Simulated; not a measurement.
Computed with DFT PBE, scalar-relativistic, plane waves, PAW. All cells share a 420 eV cutoff and Γ-centred k meshes spaced about 0.3 Å⁻¹ or finer (0.25 for metals, 2π included). No spin polarisation in the final relaxations.

Temperature and zero-point effects are left out. All come from trial cells, and lower structures may exist.

Question: Which of these relaxed structures of AlC is the lowest in energy?
1.

```
CELL_PARAMETERS angstrom
2.56401 0.00000 0.00000
-1.28200 2.22049 0.00000
0.00000 0.00000 10.87068
ATOMIC_POSITIONS crystal
Al 0.33333 0.66667 0.38576
Al 0.66667 0.33333 0.61424
C 0.33333 0.66667 0.00000
C 0.66667 0.33333 0.00000
```

2.

```
CELL_PARAMETERS angstrom
3.08649 0.00000 0.00000
-1.54324 2.67298 0.00000
0.00000 0.00000 11.89810
ATOMIC_POSITIONS crystal
Al 0.66667 0.33333 0.39794
Al 0.66667 0.33333 0.10206
Al 0.33333 0.66667 0.89794
Al 0.33333 0.66667 0.60206
C 0.33333 0.66667 0.30605
C 0.33333 0.66667 0.19395
C 0.66667 0.33333 0.80605
C 0.66667 0.33333 0.69395
```

3.

```
CELL_PARAMETERS angstrom
3.10675 0.00000 0.00000
-1.55337 2.69052 0.00000
0.00000 0.00000 5.81771
ATOMIC_POSITIONS crystal
Al 0.66667 0.33333 0.70443
Al 0.33333 0.66667 0.29557
C 0.00000 0.00000 0.11550
C 0.00000 0.00000 0.88450
```

Answer: 1. It has space group P-3m1 (No. 164); the next, 3, with space group P-3m1 (No. 164), lies 74 meV/atom higher. Counting C atoms around Al (those within 1.25 times the shortest such distance or 1.15 times the sum of covalent radii, 1.27 where that leaves under three; a plus sign parts nearer from farther groups; the shortest distance is added where it exceeds 1.18 times the sum of covalent radii), the lowest has Al 4+9 from 4.2 Å and the next has Al 3. The lowest holds C–C nets (shortest 1.48 Å); the next holds C–C pairs (shortest 1.34 Å). Even the lowest lies +0.28 eV/atom against the elements.

No dispersion correction is applied, so the spacing and binding between layers, chains or molecules are poorly described (P-3m1 at 15.5 Å³/atom), and this can change margins and order among such cells. Cells relaxed within their symmetry can be saddle points. Some types were kept out of the candidates beforehand, so the set may lack a known form.

Timing: 6 of the runs behind this (PBE cell relaxation; inputs of 4 to 8 atoms) needed 5.9 to 55 s of wall time each (median 17 s), on one thread of Arm Neoverse V1. Launch command: `dft run input.yaml --threads 1 --pin off --max-ram 2560MiB --backend cpu --events-out ev --progress --plain --runs-dir out`. The hosts were shared, so the times are rough. The program was a development build.
